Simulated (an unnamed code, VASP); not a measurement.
# Li2NbO3: VASP beside the unnamed code

```xyz
6
Lattice="2.7194 1.5701 2.6271 -2.7194 1.5701 2.6271 0.0000 -3.1401 2.6271" Properties=species:S:1:pos:R:3 pbc="T T T"
Li    0.0000    0.0000    1.4175
Li    0.0000    0.0000    6.4639
Nb    0.0000    0.0000    3.9407
O     1.3597   -0.7850    2.6271
O    -1.3597   -0.7850    2.6271
O     0.0000    1.5701    2.6271
```

Change from the starting cell: species swapped into the Er2Fe3Cu type (R-3m, No. 166).

Alike in both runs: functional PBE; k mesh 6 × 6 × 6; occupations gaussian, width 0.1 eV; collinear spin.

The unnamed code relaxed the structure, and its values are those at the end. VASP's run is a single point on that final structure, the one shown.

```csv
,VASP,unnamed code
version,VASP 6.6.1,unnamed code
potentials or method,"VASP PAW PBE potentials, release 64 (Li_sv, Nb_sv, O)","scalar-relativistic, plane waves, PAW"
plane-wave cutoff (eV),520,420
valence electrons in the cell,37,37
```

|  | VASP | unnamed code | unnamed code less VASP |
| --- | --- | --- | --- |
| gap on the k mesh at the Fermi level (eV) | none | none | - |
| rms of the force components (eV/Å) | 0.006 | 0.001 | -0.0056 |
| net moment per atom (μB) | 0.00 | 0.00 | 0.000 |

A gap of «none» marks a metal or a gap that the smearing closes. The unnamed code warned: «no_starting_moments».

Time and hardware:

- unnamed code: 261 s of wall time on 1 thread of an AMD EPYC (Zen 3), started by `dft run input.yaml --threads 1 --pin off --max-ram 2560MiB --backend cpu --events-out ev --progress --plain --runs-dir out`.

Each time is that of a single run on a host shared with other jobs, which can slow it. The unnamed code's time covers its whole relaxation, of 20 steps. The unnamed code was a development build.
